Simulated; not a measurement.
Ga started on a K site next to an O vacancy in cubic perovskite KNbO3, 39 atoms, charge −1

Level of theory: DFT, PBEsol, PAW, plane waves.

Command:

```sh
dft run in.yaml --threads 7 --pin off --max-ram 13300MiB --runs-dir r --events-out ev --progress --plain
```

The input less its lattice and atoms (starting moments on atoms near the defect: 1 μB in all):

```yaml
crystal:
  symmetry: { detect: false }
kpoints:
  mp_grid: { grid: [1, 1, 1], shift: [0.25, 0.25, 0.25] }
hamiltonian:
  xc: pbesol
total_charge: -1
magnetization:
  spin_polarized: true
scf:
  occupations: { method: fermi_dirac, width: 0.01 }
relax:
  f_tol: 0.03
  max_steps: 80
  escape_saddle: false
  adjacent_minimum: "off"
output:
  forces: true
  eigenvalues: true
  populations: true
  charged_corrections: { epsilon: 150 }
```

Start:

```xyz
39
Lattice="7.9730 0.0000 0.0000 0.0000 7.9730 0.0000 0.0000 0.0000 7.9730" Properties=species:S:1:pos:R:3 pbc="T T T"
K     0.0243    7.9694    0.0066
K     0.0005    7.9275    3.9888
K     0.0154    3.9793    0.0388
K     0.0132    3.9927    3.9816
K     4.0122    0.0302    7.9525
K     3.9932    0.0317    3.9941
K     4.0065    3.9932    0.0100
Ga    3.9972    3.9942    4.0013
Nb    2.0154    1.9829    1.9875
Nb    2.0073    2.0048    5.9637
Nb    1.9778    5.9756    2.0027
Nb    1.9763    5.9792    5.9587
Nb    5.9727    1.9762    1.9605
Nb    5.9966    2.0203    5.9846
Nb    5.9516    5.9717    1.9867
Nb    5.9932    5.9787    5.9705
O     2.0153    1.9935    7.9295
O     1.9772    5.9752    7.9582
O     1.9823    6.0118    3.9707
O     5.9980    1.9736    0.0092
O     5.9576    1.9724    4.0160
O     5.9641    5.9801    7.9728
O     5.9768    5.9600    3.9959
O     7.9330    2.0180    2.0365
O     0.0042    1.9891    5.9619
O     0.0405    5.9753    1.9912
O     7.9383    5.9752    5.9858
O     3.9974    1.9806    1.9985
O     3.9495    2.0130    6.0105
O     3.9764    5.9855    1.9968
O     4.0217    5.9566    5.9855
O     1.9619    7.9718    1.9902
O     1.9864    7.9601    6.0110
O     1.9593    3.9904    2.0195
O     1.9913    3.9645    6.0033
O     6.0018    0.0219    1.9611
O     5.9741    7.9680    5.9894
O     5.9752    3.9568    2.0025
O     5.9788    3.9717    5.9667
```

Steps:

| step | energy less the first (eV) | largest force component (eV/Å) |
| --- | --- | --- |
| start | 0.000 | 2.293 |
| 1 | -0.373 | 0.705 |
| 2 | -0.551 | 0.335 |
| 3 | -0.607 | 0.250 |
| 4 | -0.628 | 0.198 |
| 5 | -0.643 | 0.152 |
| 6 | -0.654 | 0.257 |
| 7 | -0.663 | 0.119 |
| 8 | -0.678 | 0.137 |
| 9 | -0.686 | 0.238 |
| 10 | -0.718 | 0.171 |
| 11 | -0.749 | 0.140 |
| 12 | -0.755 | 0.211 |
| 13 | -0.763 | 0.146 |
| 14 | -0.765 | 0.132 |
| 15 | -0.766 | 0.150 |
| 16 | -0.767 | 0.034 |
| 17 | -0.768 | 0.022 |

A structure on the way, about -0.55 eV from the start:

```xyz
39
Lattice="7.9730 0.0000 0.0000 0.0000 7.9730 0.0000 0.0000 0.0000 7.9730" Properties=species:S:1:pos:R:3 pbc="T T T"
K     0.0028    0.0086    0.0021
K     7.9245    7.9622    3.9828
K     0.0050    3.9902    0.0064
K     7.9232    4.0108    3.9671
K     3.9860    7.9709    7.9628
K     4.0471    7.9258    4.0045
K     3.9881    3.9982    7.9719
Ga    3.9470    3.8639    3.9847
Nb    2.0284    1.9783    1.9542
Nb    2.0296    2.0467    6.0569
Nb    1.9630    5.9705    2.0176
Nb    1.9817    6.0192    5.9832
Nb    6.0095    1.9750    1.9692
Nb    6.0149    2.0097    5.9602
Nb    5.9467    5.9657    1.9760
Nb    5.9727    5.9865    5.9712
O     1.9907    2.0152    0.0093
O     1.9904    5.9992    0.0035
O     1.9827    5.9937    4.0007
O     6.0135    1.9887    7.9690
O     5.9739    1.9817    3.9987
O     5.9727    5.9651    0.0035
O     5.9788    5.9889    3.9743
O     0.0206    1.9863    2.0552
O     0.0298    2.0019    5.9232
O     0.0024    5.9740    1.9959
O     7.9493    5.9812    5.9826
O     3.9965    1.9593    2.0087
O     3.9794    1.9947    5.9638
O     3.9848    5.9828    1.9967
O     3.9863    5.9753    5.9815
O     1.9900    0.0241    2.0638
O     1.9934    0.0317    5.9408
O     1.9872    3.9698    2.0301
O     1.9716    3.9985    5.9633
O     5.9933    7.9626    1.9904
O     5.9701    7.9607    5.9777
O     5.9791    3.9829    1.9955
O     5.9805    3.9726    5.9796
```

End:

```xyz
39
Lattice="7.9730 0.0000 0.0000 0.0000 7.9730 0.0000 0.0000 0.0000 7.9730" Properties=species:S:1:pos:R:3 pbc="T T T"
K     7.9374    7.9381    7.9687
K     7.9326    7.9347    3.9915
K     7.9573    3.9831    7.9650
K     7.9318    3.9884    3.9849
K     3.9918    7.9591    7.9665
K     4.0047    7.9284    3.9847
K     3.9906    3.9832    7.9686
Ga    3.6842    3.6543    3.9392
Nb    1.9449    1.9171    1.9424
Nb    1.9976    1.9945    6.0860
Nb    1.9388    5.9152    1.9891
Nb    1.9260    5.9748    5.9587
Nb    5.9443    1.9369    1.9991
Nb    5.9799    1.9211    5.9754
Nb    5.9183    5.9175    1.9230
Nb    5.8923    5.8899    5.8883
O     2.0622    2.1421    0.0199
O     2.0120    6.0149    0.0182
O     1.9992    6.0024    3.9872
O     6.0175    2.0084    0.0200
O     5.9730    2.0133    3.9991
O     6.0029    6.0044    0.0179
O     6.0377    6.0318    4.0039
O     0.0461    2.0095    2.0732
O     0.0522    2.0180    5.9137
O     0.0269    6.0097    2.0064
O     0.0208    6.0172    6.0081
O     4.0101    2.0051    1.9944
O     4.0092    2.0090    5.9855
O     4.0211    6.0333    1.9946
O     4.0086    6.0396    6.0277
O     2.0180    0.0424    2.0548
O     2.0244    0.0594    5.9008
O     2.0271    4.0172    1.9917
O     2.0112    4.0209    5.9578
O     6.0230    0.0227    2.0127
O     6.0148    0.0157    6.0065
O     6.0303    4.0173    1.9936
O     6.0395    4.0094    6.0328
```

The run converged.

Time: 3.3 min of wall time on 7 threads of a Neoverse-V2 processor, on a host shared with other runs; peak host memory 1.6 GiB.

(1) How much energy did the relaxation gain, and which atom moved most?

The moment started at 1 μB and ended at 1.0 μB; no other spin state is shown. The one k point has no symmetry partners, which can distort the end along one axis.

Results:

(1) 0.77 eV in 17 steps, from a start with small random displacements (the gain also holds any tilting of the ideal host); atom 8 (Ga) moved 0.47 Å, the median atom 0.07 Å (drift of the whole cell removed).
